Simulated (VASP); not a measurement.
# Pb: band structure

Pb, Fm-3m (no. 225), 1 atom in the cell. LDA; PAW potentials Pb_d (LDA set).

What the run is for: bands; Route: KPOINTS_OPT.

## Input

INCAR:
```
ALGO     = Normal         # electronic algorithm
EDIFF    = 1E-7           # SCF threshold, eV
ENCUT    = 480            # plane-wave cutoff, eV
GGA      = CA             # functional
GGA_COMPAT= F            
ISMEAR   = 1              # smearing method
LASPH    = T              # aspherical terms in the spheres
LCHARG   = F              # write CHGCAR
LREAL    = F              # projectors in reciprocal space
LWAVE    = F              # write WAVECAR
NBANDS   = 31             # bands
NELM     = 120            # most SCF steps
PREC     = Accurate       # precision mode
SIGMA    = 0.05           # smearing width, eV
```

KPOINTS:
```
Automatic mesh
0
Gamma
  15 15 15
  0 0 0
```

KPOINTS_OPT:
```
path GXWKGLUWLK,UX
12
line-mode
reciprocal
 0.0000000000  0.0000000000  0.0000000000  G
 0.5000000000  0.0000000000  0.5000000000  X

 0.5000000000  0.0000000000  0.5000000000  X
 0.5000000000  0.2500000000  0.7500000000  W

 0.5000000000  0.2500000000  0.7500000000  W
 0.3750000000  0.3750000000  0.7500000000  K

 0.3750000000  0.3750000000  0.7500000000  K
 0.0000000000  0.0000000000  0.0000000000  G

 0.0000000000  0.0000000000  0.0000000000  G
 0.5000000000  0.5000000000  0.5000000000  L

 0.5000000000  0.5000000000  0.5000000000  L
 0.6250000000  0.2500000000  0.6250000000  U

 0.6250000000  0.2500000000  0.6250000000  U
 0.5000000000  0.2500000000  0.7500000000  W

 0.5000000000  0.2500000000  0.7500000000  W
 0.5000000000  0.5000000000  0.5000000000  L

 0.5000000000  0.5000000000  0.5000000000  L
 0.3750000000  0.3750000000  0.7500000000  K

 0.6250000000  0.2500000000  0.6250000000  U
 0.5000000000  0.0000000000  0.5000000000  X
```

POSCAR:
```
Pb
1.0
    0.0000000000      2.4750200000      2.4750200000
    2.4750200000      0.0000000000      2.4750200000
    2.4750200000      2.4750200000      0.0000000000
Pb
1
Direct
    0.0000000000      0.0000000000      0.0000000000
```

Commands:
```
cat potpaw_LDA.64/Pb_d/POTCAR > POTCAR
mpirun -np 1 vasp_std > vasp.out
```

## Result

- Smallest gap over path and mesh (eV): 0.000
- Fermi level (eV): 6.922

Limits: Spin-orbit coupling is off, though it shifts bands of the heavy elements by a tenth of an eV or more.

VASP 6.6.1 took 176 s on 1 core (AMD EPYC 9R45 (Zen 5)), a shared host.
